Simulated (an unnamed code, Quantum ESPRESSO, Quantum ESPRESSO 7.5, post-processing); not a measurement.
# H-CC-F chair, 1 layer in a field-effect set-up

Aim: where the induced charge goes and how the bands change when H-CC-F chair, 1 layer is doped by a gate.

Calculated with Quantum ESPRESSO 7.5; plane-wave DFT, PBE, GBRV ultrasoft pseudopotentials (geometry by the unnamed code with PAW datasets; geometry under PBE).

Report form: the programs' logs are mostly left out.

## Step 1: Starting point

The cell holds 4 atoms: 1 F, 2 C and 1 H. Its edges and angles: a = 2.508 Å, b = 2.508 Å, c = 24.907 Å, α = 90.0°, β = 90.0°, γ = 120.0°. Vacuum lies along c.

This sheet is a model structure: its symmetry is held, and its stability is not tested here.

## Step 2: Geometry from the unnamed code

The geometry comes first, from a plane-wave PAW code, so that the later runs on this slab share one structure.

File input.yaml:

```yaml
crystal:
  lattice:
    - [2.508, 0.0, 0.0]
    - [-1.254, 2.1719917127, 0.0]
    - [0.0, 0.0, 24.9066666667]
  atoms:
    - { symbol: F, position: [0.6666666667, 0.3333333333, 0.4416488223] }
    - { symbol: C, position: [0.6666666667, 0.3333333333, 0.4950481799] }
    - { symbol: C, position: [0.3333333333, 0.6666666667, 0.5153907923] }
    - { symbol: H, position: [0.3333333333, 0.6666666667, 0.5583511777] }
kpoints:
  mp_grid: { grid: [12, 12, 1] }
hamiltonian:
  xc: pbe
scf:
  occupations: { method: fermi_dirac, width: 0.05 }
  convergence: { dr2_threshold: 1.0e-08 }
efield:
  axis: 3
  dipole_correction: true
  ramp_position: 0.97
  ramp_width: 0.04
relax:
  f_tol: 0.01
  cell: { fix: [c, alpha, beta] }
output:
  write_potential: true
  write_density: true
  volumetric_format: npy
```

Run with:

```bash
$ dft run input.yaml --threads 4 --pin off --max-ram 8192MiB --backend cpu --events-out ev --progress --plain --runs-dir out
```

Run time: 8.1 s. Hardware: 4 threads of Arm Neoverse V2, shared host; peak memory 0.43 GiB; 30 s of CPU time.

Step by step:

```csv
step,energy less that of the first step (eV),largest force component (eV/Å),pressure (GPa),volume (Å³)
1,0.0000,1.9920,3.28,135.68
2,-0.0958,0.9279,1.21,140.65
3,-0.1105,0.1570,-0.05,142.14
4,-0.1107,0.0034,-0.02,142.40
5*,-0.1229,0.0073,0.12,142.40
6,-0.1227,0.0254,0.02,142.73
7,-0.1219,0.2430,0.01,142.79
8,-0.1226,0.0003,0.00,142.82
9*,-0.1232,0.0004,0.00,142.82
```

Relaxation steps marked * repeat the geometry before them on a plane-wave basis chosen anew for their cell, so energy and pressure can jump there. Relaxation step 7 was tried and not accepted.

Forces are held to the 6 operations that the run works with; a distortion that breaks them can't arise in this run.

```csv
cell as run,before,after,change
a (Å),2.508,2.573,+2.6 %
b (Å),2.508,2.573,+2.6 %
```

The atoms that moved most (Å, along periodic axes as changes of fractional coordinates times the final cell, across vacuum about the mean position):

```csv
atom,dx,dy,dz,length
F1,0.000,0.000,-0.026,0.026
H4,0.000,0.000,0.022,0.022
C2,0.000,0.000,0.018,0.018
C3,0.000,0.000,-0.013,0.013
```

This step gave:

| Item | Value |
| --- | --- |
| free energy | -1325.1899 eV |
| Fermi energy | -2.510 eV |
| gap by band count | 2.634 eV |
| symmetry operations | 6 |
| dipole along the normal | 0.1521 e·Å |
| vacuum level at the upper face over a Fermi level inside the gap | 2.276 eV |
| vacuum level at the lower face over a Fermi level inside the gap | 7.074 eV |

## Step 3: Ground state: neutral sheet, no gate

The neutral sheet is the reference for densities and bands.

Level of this step: plane-wave DFT, PBE, GBRV ultrasoft pseudopotentials (Quantum ESPRESSO 7.5).

File g0.in:

```
&control
  prefix = 'g0'
  outdir = './out'
  pseudo_dir = './pseudo'
  calculation = 'scf'
  tprnfor = .true.
  tefield = .true.
  dipfield = .true.
/
&system
  ibrav = 0
  nat = 4
  ntyp = 3
  ecutwfc = 40
  ecutrho = 200
  occupations = 'smearing'
  smearing = 'fd'
  degauss = 0.004
  edir = 3
  emaxpos = 0.220869
  eopreg = 0.01
  eamp = 0.0
  nbnd = 14
/
&electrons
  conv_thr = 1e-07
  mixing_beta = 0.4
  electron_maxstep = 120
  mixing_mode = 'local-TF'
/
ATOMIC_SPECIES
  F   18.9984  f_pbe_v1.4.uspp.F.UPF
  C   12.0110  c_pbe_v1.2.uspp.F.UPF
  H   1.0080  h_pbe_v1.4.uspp.F.UPF
CELL_PARAMETERS angstrom
  2.57322801752026 0.00000000000000 0.00000000000000
  -1.28661400876013 2.22848083290242 -0.00000000000000
  0.00000000000000 -0.00000000000000 24.90666666670000
ATOMIC_POSITIONS crystal
  F   0.666666666667 0.333333333333 0.440588767710
  C   0.666666666667 0.333333333333 0.495759746246
  C   0.333333333333 0.666666666667 0.514860390657
  H   0.333333333333 0.666666666667 0.559230067587
K_POINTS automatic
  18 18 1 0 0 0
```

Run with:

```bash
$ OMP_NUM_THREADS=1 mpirun -n 4 pw.x -nk 4 -in g0.in > g0.out
```

Numbers from this step:

```
free energy                          : -989.6448 eV
Fermi energy                         : -1.655 eV
dipole along the normal              : 0.1550 e·Å
valence top, on the run's zero       : -2.742 eV
conduction bottom, on the run's zero : -0.1214 eV
gap by band count                    : 2.620 eV
```

The run needed 19 iterations to bring the estimated error under 1e-07 Ry.

## Step 4: Density by pp.x

plot_num = 0 writes the valence density.

File g0.rho.in:

```
&inputpp
  prefix = 'g0'
  outdir = './out'
  filplot = 'g0.rho.dat'
  plot_num = 0
/
```

Run with:

```bash
$ OMP_NUM_THREADS=1 mpirun -n 4 pp.x -in g0.rho.in > g0.rho.out
```

Read from the output:

| Item | Value |
| --- | --- |
| electrons by integration | 16.00 e |

Mean over planes. Table of valence density, planar mean by z:

z (Å), valence density, planar mean (e/Å³) and a bar:
```
        8       0.00 
        9       0.00 
       10       0.05 #
       11       1.57 ##############################
       12       0.53 ##########
       13       0.74 ##############
       14       0.22 ####
       15       0.01 
       16       0.00 
       17       0.00
```

Valence density in the ca plane at fractional y = 0.333, with atoms of F and C within 0.2 Å of it. It is the smooth field of the valence electrons, not physical close to the nuclei.

Values in units of 1e0 e/Å³, 5 rows by 16 columns, each cell a mean:
```
0.0 0.0 0.0 0.0 0.0 0.0 0.1 3.1 1.2 1.0 0.1 0.0 0.0 0.0 0.0 0.0
0.0 0.0 0.0 0.0 0.0 0.0 0.2 8.2 2.0 1.0 0.1 0.0 0.0 0.0 0.0 0.0
0.0 0.0 0.0 0.0 0.0 0.0 0.1 2.6 1.1 0.9 0.1 0.0 0.0 0.0 0.0 0.0
0.0 0.0 0.0 0.0 0.0 0.0 0.0 0.2 0.3 0.6 0.2 0.0 0.0 0.0 0.0 0.0
0.0 0.0 0.0 0.0 0.0 0.0 0.0 0.2 0.3 0.7 0.2 0.0 0.0 0.0 0.0 0.0
```
Columns run along c (16.0 Å, from fractional 0.15 to 0.79 of the cell), rows up along a (2.6 Å). Atoms in or near the plane, at fractional coordinates: F at (0.44, 0.67), C at (0.50, 0.67).

## Step 5: Electrostatic potential

The neutral sheet's potential is written as the reference.

File g0.pot.in:

```
&inputpp
  prefix = 'g0'
  outdir = './out'
  filplot = 'g0.pot.dat'
  plot_num = 11
/
```

Run with:

```bash
$ OMP_NUM_THREADS=1 mpirun -n 4 pp.x -in g0.pot.in > g0.pot.out
```

## Step 6: Bands along a path: neutral sheet, no gate

A bands run reads the converged density and follows the path given under K_POINTS.

g0.bands.in, as its differences from the input of step 3:

```diff
@@ -1,7 +1,6 @@
 &control
-  prefix = 'g0'
+  prefix = 'g0.bands'
   outdir = './out'
   pseudo_dir = './pseudo'
-  calculation = 'scf'
-  tprnfor = .true.
+  calculation = 'bands'
   tefield = .true.
@@ -43,3 +42,7 @@
   H   0.333333333333 0.666666666667 0.559230067587
-K_POINTS automatic
-  18 18 1 0 0 0
+K_POINTS crystal_b
+4
+  0.0000000000 0.0000000000 0.0000000000 14
+  0.5000000000 0.0000000000 0.0000000000 14
+  0.3333333333 0.3333333333 0.0000000000 14
+  0.0000000000 0.0000000000 0.0000000000 1
```

Run with:

```bash
$ cp -r out/g0.save out/g0.bands.save
$ cp out/g0.xml out/g0.bands.xml
$ OMP_NUM_THREADS=1 mpirun -n 4 pw.x -nk 4 -in g0.bands.in > g0.bands.out
```

This step gave:

```
valence top, on the run's zero       : -2.739 eV
conduction bottom, on the run's zero : -0.1203 eV
gap by band count                    : 2.618 eV
```

Band numbers count within the set of bands kept for display. The electronic bands at the labelled points (eV, zero at the highest filled level of the SCF mesh; v1 is the highest filled band, c1 the lowest empty one):

```csv
point,v4,v3,v2,v1,c1,c2,c3,c4
Γ,-3.08,-3.08,0.00,0.00,2.62,3.42,3.89,4.60
halfway,-4.62,-4.09,-2.34,-1.00,4.31,5.30,5.75,6.40
M,-5.64,-5.01,-3.08,-1.53,6.30,6.87,8.74,10.45
halfway,-6.16,-5.63,-3.10,-2.13,7.01,8.82,9.21,10.85
K,-6.00,-5.91,-3.30,-2.42,8.06,8.46,10.04,12.11
halfway,-5.42,-4.42,-2.40,-1.61,4.86,5.93,6.39,7.09
Γ,-3.08,-3.08,0.00,0.00,2.62,3.42,3.89,4.60
```

Along this path the valence top lies at Γ and the conduction bottom at Γ.

## Step 7: SCF with pw.x: charge -0.0109 e against a gate

gate = .true. adds a charged plate at zgate that balances tot_charge; a barrier (block_1 to block_2, block_height) keeps the electrons off it, and dipfield leaves the far side free of field. Negative tot_charge adds electrons. The total energies that the log prints beside a gate are not used here.

g1.in, as its differences from the input of step 3:

```diff
@@ -1,3 +1,3 @@
 &control
-  prefix = 'g0'
+  prefix = 'g1'
   outdir = './out'
@@ -8,2 +8,3 @@
   dipfield = .true.
+  gate = .true.
 /
@@ -22,2 +23,8 @@
   eamp = 0.0
+  zgate = 0.232869
+  block = .true.
+  block_1 = 0.15257
+  block_2 = 0.313169
+  block_height = 2.0
+  tot_charge = -0.0109
   nbnd = 14
@@ -29,2 +36,3 @@
   mixing_mode = 'local-TF'
+  startingpot = 'file'
 /
```

Run with:

```bash
$ cp -r out/g0.save out/g1.save
$ OMP_NUM_THREADS=1 mpirun -n 4 pw.x -nk 4 -in g1.in > g1.out
```

Numbers from this step:

```
Fermi energy : -0.1441 eV
```

Routines nest. By routine:

```csv
routine,calls
PWSCF,1
electrons,1
c_bands,14
cegterg,140
h_psi,1021
vloc_psi,1021
fftw,14534
mix_rho,14
sum_band,14
ffts,1628
sum_band:loo,14
v_of_rho,15
cegterg:last,372
v_xc,16
```

The run needed 14 iterations to bring the estimated error under 1e-07 Ry.

## Step 8: Valence density

File g1.rho.in:

```
&inputpp
  prefix = 'g1'
  outdir = './out'
  filplot = 'g1.rho.dat'
  plot_num = 0
/
```

Run with:

```bash
$ OMP_NUM_THREADS=1 mpirun -n 4 pp.x -in g1.rho.in > g1.rho.out
```

Numbers from this step:

| Item | Value |
| --- | --- |
| electrons by integration | 16.01 e |

The density integrates to 16.011 electrons, as the 16.01 of the input ask.

## Step 9: Potential by pp.x

The potential should show the barrier, the kink at the plate, the step of the dipole correction and a flat far side.

File g1.pot.in:

```
&inputpp
  prefix = 'g1'
  outdir = './out'
  filplot = 'g1.pot.dat'
  plot_num = 11
/
```

Run with:

```bash
$ OMP_NUM_THREADS=1 mpirun -n 4 pp.x -in g1.pot.in > g1.pot.out
```

Electrostatic potential energy of an electron, with the sawtooth; zero at the Fermi level. Potential energy, planar mean against z:

```csv
z (Å),"potential energy, planar mean (eV)"
0,1.44
1,1.44
2,1.44
3,1.44
4,23.3
5,28.7
6,31.3
7,31.7
8,4.79
9,5.13
10,5.04
11,-8.34
12,-10.4
13,-15.2
14,-2.48
15,0.942
16,1.27
17,1.37
18,1.41
19,1.43
20,1.44
21,1.44
22,1.44
23,1.44
24,1.44
```

## Step 10: Induced charge

The planar mean oscillates, so the rows of the table below give means over windows of 1 Å about each position, cut where the curve ends. Its maxima inside the range that stand out by 2 % of the span (Å: e/Å³): 10.5: 0.00159, 11.2: 6.6e-4, 12.3: 0.00134, 13.3: 2.6e-4, 15.7: 4.4e-4. Its minima: 11.0: 4.7e-5, 11.6: -3.5e-4, 12.8: -0.00108, 14.1: -0.00107.

The planar mean by z; means over each step:

z (Å), planar mean (e/Å³) and a bar from the least value:
```
        6    0.00000 ##############
        7    0.00000 ##############
        8    0.00000 ##############
        9    0.00006 ###############
       10    0.00084 ##############################
       11    0.00057 #########################
       12    0.00035 #####################
       13   -0.00023 #########
       14   -0.00071 
       15    0.00011 ################
       16    0.00041 ######################
       17    0.00026 ###################
       18    0.00013 ################
       19    0.00006 ###############
       20    0.00002 ##############
       21    0.00001 ##############
       22    0.00000 ##############
       23    0.00000 ##############
       24    0.00000 ##############
```

Running integral, electrons below z against z:

z (Å), running integral, electrons below z (e/Å²) and a bar from the least value:
```
      7.5    0.00000 
      8.0    0.00000 
      8.5    0.00000 
      9.0    0.00001 
      9.5    0.00008 #
     10.0    0.00033 #####
     10.5    0.00100 ################
     11.0    0.00133 #####################
     11.5    0.00147 #######################
     12.0    0.00139 ######################
     12.5    0.00187 ##############################
     13.0    0.00155 ########################
     13.5    0.00160 #########################
     14.0    0.00126 ####################
     14.5    0.00086 ##############
     15.0    0.00084 #############
     15.5    0.00102 ################
     16.0    0.00124 ####################
     16.5    0.00143 #######################
     17.0    0.00157 #########################
     17.5    0.00168 ###########################
     18.0    0.00176 ############################
     18.5    0.00181 #############################
     19.0    0.00184 #############################
     19.5    0.00187 #############################
     20.0    0.00188 ##############################
     20.5    0.00189 ##############################
     21.0    0.00189 ##############################
     21.5    0.00190 ##############################
     22.0    0.00190 ##############################
     22.5    0.00190 ##############################
     23.0    0.00190 ##############################
     23.5    0.00190 ##############################
     24.0    0.00190 ##############################
     24.5    0.00190 ##############################
```

## Step 11: SCF with pw.x: charge -0.0327 e against a gate

g2.in, as its differences from the input of step 7:

```diff
@@ -1,3 +1,3 @@
 &control
-  prefix = 'g1'
+  prefix = 'g2'
   outdir = './out'
@@ -28,3 +28,3 @@
   block_height = 2.0
-  tot_charge = -0.0109
+  tot_charge = -0.0327
   nbnd = 14
```

Run with:

```bash
$ cp -r out/g1.save out/g2.save
$ OMP_NUM_THREADS=1 mpirun -n 4 pw.x -nk 4 -in g2.in > g2.out
```

This step gave:

```
Fermi energy : 0.1572 eV
```

## Step 12: Density by pp.x

File g2.rho.in:

```
&inputpp
  prefix = 'g2'
  outdir = './out'
  filplot = 'g2.rho.dat'
  plot_num = 0
/
```

Run with:

```bash
$ OMP_NUM_THREADS=1 mpirun -n 4 pp.x -in g2.rho.in > g2.rho.out
```

This step gave:

- electrons by integration: 16.03 e

## Step 13: Potential by pp.x

plot_num = 11 writes the bare and Hartree potential. It leaves out exchange and correlation, which fade slowly, so it flattens close to the surface.

File g2.pot.in:

```
&inputpp
  prefix = 'g2'
  outdir = './out'
  filplot = 'g2.pot.dat'
  plot_num = 11
/
```

Run with:

```bash
$ OMP_NUM_THREADS=1 mpirun -n 4 pp.x -in g2.pot.in > g2.pot.out
```

## Step 14: Bands along a path: charge -0.0327 e against a gate

g2.bands.in, as its differences from the input of step 6:

```diff
@@ -1,3 +1,3 @@
 &control
-  prefix = 'g0.bands'
+  prefix = 'g2.bands'
   outdir = './out'
@@ -7,2 +7,3 @@
   dipfield = .true.
+  gate = .true.
 /
@@ -21,2 +22,8 @@
   eamp = 0.0
+  zgate = 0.232869
+  block = .true.
+  block_1 = 0.15257
+  block_2 = 0.313169
+  block_height = 2.0
+  tot_charge = -0.0327
   nbnd = 14
```

Run with:

```bash
$ cp -r out/g2.save out/g2.bands.save
$ cp out/g2.xml out/g2.bands.xml
$ OMP_NUM_THREADS=1 mpirun -n 4 pw.x -nk 4 -in g2.bands.in > g2.bands.out
```

This step gave:

```
valence top, on the run's zero       : -3.143 eV
conduction bottom, on the run's zero : 0.02420 eV
gap by band count                    : 3.167 eV
```

Band numbers count within the set of bands kept for display. The electronic bands at the labelled points (eV, zero at the Fermi level; # counts the bands kept):

```csv
point,#1,#2,#3,#4,#5,#6,#7,#8
Γ,-6.50,-6.50,-3.30,-3.30,-0.13,1.41,1.96,2.71
halfway,-7.90,-7.44,-5.77,-4.38,1.57,3.18,3.51,3.94
M,-9.02,-8.32,-6.44,-4.96,3.08,3.79,5.93,7.58
halfway,-9.47,-8.99,-6.50,-5.56,3.88,5.69,6.37,7.67
K,-9.45,-9.14,-6.78,-5.81,4.83,5.41,7.17,9.24
halfway,-8.73,-7.71,-5.82,-5.03,2.13,3.91,4.29,4.54
Γ,-6.50,-6.50,-3.30,-3.30,-0.13,1.41,1.96,2.71
```

An edge by band count lies at the Fermi level or within reach of the smearing, so that band is partly filled.

Along this path the valence top lies at Γ and the conduction bottom at Γ.

## Step 15: Induced charge

The planar mean oscillates, so the rows of the table below give means over windows of 1 Å about each position, cut where the curve ends. Its maxima inside the range that stand out by 2 % of the span (Å: e/Å³): 10.5: 0.00467, 11.2: 0.00200, 12.3: 0.00392, 13.3: 7.6e-4, 15.6: 0.00134. Its minima: 11.0: 6.2e-5, 11.6: -0.00102, 12.8: -0.00314, 14.1: -0.00297.

The planar mean by z; means over each step:

```csv
z (Å),planar mean (e/Å³)
7,-9.7e-8
8,9.3e-6
9,2.2e-4
10,0.00255
11,0.00165
12,0.00108
13,-6.8e-4
14,-0.00197
15,5.7e-4
16,0.00120
17,6.7e-4
18,2.7e-4
19,9.6e-5
20,3.0e-5
21,8.8e-6
22,2.4e-6
23,6.7e-7
24,1.8e-7
```

The running integral, electrons below z by z:

```csv
z (Å),"running integral, electrons below z (e/Å²)"
7,5.7e-9
8,1.2e-6
9,5.9e-5
10,0.00105
11,0.00398
12,0.00420
13,0.00468
14,0.00382
15,0.00290
16,0.00415
17,0.00506
18,0.00548
19,0.00563
20,0.00568
21,0.00570
22,0.00570
23,0.00570
24,0.00570
```

## Step 16: SCF with pw.x: charge -0.0654 e against a gate

g3.in, as its differences from the input of step 11:

```diff
@@ -1,3 +1,3 @@
 &control
-  prefix = 'g2'
+  prefix = 'g3'
   outdir = './out'
@@ -28,3 +28,3 @@
   block_height = 2.0
-  tot_charge = -0.0327
+  tot_charge = -0.0654
   nbnd = 14
```

Run with:

```bash
$ cp -r out/g2.save out/g3.save
$ OMP_NUM_THREADS=1 mpirun -n 4 pw.x -nk 4 -in g3.in > g3.out
```

Numbers from this step:

| Quantity | Value |
| --- | --- |
| Fermi energy | 0.6344 eV |

## Step 17: Valence density

File g3.rho.in:

```
&inputpp
  prefix = 'g3'
  outdir = './out'
  filplot = 'g3.rho.dat'
  plot_num = 0
/
```

Run with:

```bash
$ OMP_NUM_THREADS=1 mpirun -n 4 pp.x -in g3.rho.in > g3.rho.out
```

Numbers from this step:

* electrons by integration: 16.07 e

## Step 18: Electrostatic potential

File g3.pot.in:

```
&inputpp
  prefix = 'g3'
  outdir = './out'
  filplot = 'g3.pot.dat'
  plot_num = 11
/
```

Run with:

```bash
$ OMP_NUM_THREADS=1 mpirun -n 4 pp.x -in g3.pot.in > g3.pot.out
```

Each curve counts from the Fermi level of its own run.

The potential energy (1.9×10¹³ electrons per cm²) oscillates, so the rows of the table below give means over windows of 1 Å about each position, cut where the curve ends. Its maxima inside the range that stand out by 2 % of the span (Å: eV): 7.5: 31.8, 11.5: -2.52. Its minima: 11.1: -8.41, 12.6: -22.2.

The runs together. Table of potential energy by z; means over each step:

```csv
z (Å),1.9×10¹³ electrons per cm² (eV),5.7×10¹³ electrons per cm² (eV),1.14×10¹⁴ electrons per cm² (eV)
0,1.44,1.85,2.24
1,1.44,1.85,2.24
2,1.44,1.85,2.24
3,1.44,1.85,2.24
4,17.1,17.5,17.9
5,28.7,29.0,29.4
6,31.0,27.8,23.3
7,31.6,28.6,24.3
8,9.56,7.18,3.91
9,5.12,3.42,1.17
10,4.52,3.46,2.13
11,-5.18,-5.87,-6.68
12,-11.1,-11.6,-12.2
13,-14.1,-14.5,-15.0
14,-1.89,-2.18,-2.43
15,0.849,0.850,0.945
16,1.27,1.51,1.84
17,1.37,1.73,2.12
18,1.41,1.81,2.21
19,1.43,1.83,2.23
20,1.44,1.84,2.24
21,1.44,1.85,2.24
22,1.44,1.85,2.24
23,1.44,1.85,2.24
24,1.44,1.85,2.24
```

(Part 1 of 2 ends here.)

[Logs are printed without paths, hosts, clocks, repeated set-up lines and the standing remarks that a program may print on its own settings, such as how far it seeks lower states.]

[Hosts, paths, dates, database ids (printed as entryN), source tags and the programs' standing remarks are cut or masked in the printed files.]

[Maps of the electrostatic potential energy from the unnamed code leave out the sawtooth potential of an applied field or a dipole correction, so their vacuum need not be flat; planar profiles and work functions include it.]
